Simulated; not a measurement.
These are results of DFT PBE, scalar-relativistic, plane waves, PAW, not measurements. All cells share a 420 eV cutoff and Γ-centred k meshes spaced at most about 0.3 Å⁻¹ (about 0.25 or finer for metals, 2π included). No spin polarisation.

These are static total energies at zero pressure.

Question: Order these relaxed structures of LiTa3O4 by energy, lowest first, with the energy over the lowest of them.
A.

```
CELL_PARAMETERS angstrom
2.76863 -6.01430 0.00000
2.76863 6.01430 0.00000
0.00000 0.00000 2.98816
ATOMIC_POSITIONS crystal
Li 0.00000 0.00000 0.50000
Ta 0.24612 0.75388 0.00000
Ta 0.75388 0.24612 0.00000
Ta 0.50000 0.50000 0.00000
O 0.35503 0.12458 0.00000
O 0.87542 0.64497 0.00000
O 0.12458 0.35503 0.00000
O 0.64497 0.87542 0.00000
```

B.

```
CELL_PARAMETERS angstrom
2.89356 0.00000 0.00000
-1.44678 2.50590 0.00000
0.00000 0.00000 24.67844
ATOMIC_POSITIONS crystal
Li 0.00000 0.00000 0.50000
Li 0.00000 0.00000 0.00000
Ta 0.33333 0.66667 0.75000
Ta 0.33333 0.66667 0.60768
Ta 0.66667 0.33333 0.39232
Ta 0.66667 0.33333 0.25000
Ta 0.33333 0.66667 0.89232
Ta 0.66667 0.33333 0.10768
O 0.66667 0.33333 0.66122
O 0.66667 0.33333 0.83878
O 0.33333 0.66667 0.44713
O 0.66667 0.33333 0.55287
O 0.33333 0.66667 0.33878
O 0.33333 0.66667 0.16122
O 0.33333 0.66667 0.05287
O 0.66667 0.33333 0.94713
```

C.

```
CELL_PARAMETERS angstrom
2.87517 0.00000 0.00000
-0.08242 2.92233 0.00000
-0.39918 -0.48268 10.85221
ATOMIC_POSITIONS crystal
Li 0.79504 0.98093 0.85976
Ta 0.63428 0.05828 0.38407
Ta 0.34353 0.43957 0.59789
Ta 0.08712 0.51295 0.08630
O 0.85752 0.95505 0.68357
O 0.59522 0.02210 0.14352
O 0.56490 0.48902 0.94878
O 0.12240 0.54209 0.29610
```

Answer: C (0 meV/atom), B (30 meV/atom), A (66 meV/atom). Forms: C P1; B P6_3/mmc; A Cmmm. Counting O atoms around Li and Ta (those within 1.25 times the shortest such distance or 1.15 times the sum of covalent radii; a plus sign parts nearer from farther groups; the shortest distance is added where it is long for a bond; a slash parts the counts of unlike sites): C has Li 3, Ta 4/4+1/7; B has Li 6, Ta 6; A has Li 8 from 2.4 Å, Ta 4. Origin: A and B, invented; C, invented, then shaken at random and relaxed again.

Spin–orbit coupling, which can matter for Ta, is left out. Cells relaxed within their symmetry can be saddle points. Some types were kept out of the candidates beforehand, so the set may lack a known form.
